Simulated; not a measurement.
## Computed properties of In₂SbN (ordering on zincblende)

All numbers come from a PAW code. The cell comes from a prototype generator: it can be a known phase or a hypothetical one. No magnetic order is allowed.

Structure: In₂SbN as one 8-atom ordering (R3m) on the zincblende lattice, at its r2SCAN minimum. It is trigonal, R3m (No. 160); conventional cell a = 3.987 Å, c = 41.983 Å, 24.08 Å³ an atom. Around N lie 4 In at 2.12–2.37 Å; around N lie 4 In at 2.17–2.35 Å; around Sb lie 4 In at 2.73–2.94 Å; around Sb lie 4 In at 2.75–2.78 Å; around In lie 4 N at 2.17–2.37 Å; around In lie 3 N at 2.35 Å and 1 Sb at 2.94 Å; around In lie 4 Sb at 2.73–2.78 Å; around In lie 1 N at 2.12 Å and 3 Sb at 2.75 Å.

```
N Sb In
1.0
     1.99353    1.15096   13.99448
    -1.99353    1.15096   13.99448
     0.00000   -2.30193   13.99448
N Sb In
2 2 4
Direct
  0.00921 0.00921 0.00921
  0.74057 0.74057 0.74057
  0.48832 0.48832 0.48832
  0.25612 0.25612 0.25612
  0.68882 0.68882 0.68882
  0.41840 0.41840 0.41840
  0.18997 0.18997 0.18997
  0.95860 0.95860 0.95860
```

Relaxed lattice by functional, symmetry kept:

| functional | k mesh | a (Å) | c (Å) | volume (Å³/atom) |
| --- | --- | --- | --- | --- |
| PBE | 8×8×8 | 4.003 | 43.021 | 24.87 |
| r2SCAN | 6×6×6 | 3.987 | 41.983 | 24.08 |

Band edges at fixed r2SCAN geometry:

| level | k mesh | gap (eV) | kind | edges | least direct gap (eV) | rough cost |
| --- | --- | --- | --- | --- | --- | --- |
| PBE | 8×8×8 | none (overlap 0.75) | – | – | – | 100 core-seconds |
| PBE+SOC | 8×8×8 | none (overlap 0.88) | – | – | – | 10 core-minutes |
| r2SCAN | 8×8×8 | none (overlap 0.70) | – | – | – | 2.2 core-minutes |

All runs use a smearing of 0.02 eV.
Wave cutoffs: 420 eV, 500 eV (r2SCAN).
Points off the special ones are mesh points or PBE's searched band edges, reused at the other levels.
Costs come from shared machines and give only the order; PBE's includes the band path. The runs had 4 threads of Intel(R) Xeon(R) Platinum 8259CL CPU @ 2.50GHz (Skylake/Cascade Lake), on a shared host.

r2SCAN gives no gap: the lowest nominally empty band dips 0.70 eV below the top of the last filled one (its bottom at Γ–S₀ (0.37 of the way from Γ), the top at T), so the cell is a metal or semimetal at this level. With PBE+SOC the bands overlap by 0.88 eV (counted from 1, band 92 peaks at Γ and band 93 bottoms out at Γ–S₀ (0.37 of the way from Γ)): no gap.

No level opens a gap, but no hybrid is among them, and semilocal functionals can close a real gap.

Only the levels marked +SOC include spin-orbit coupling.
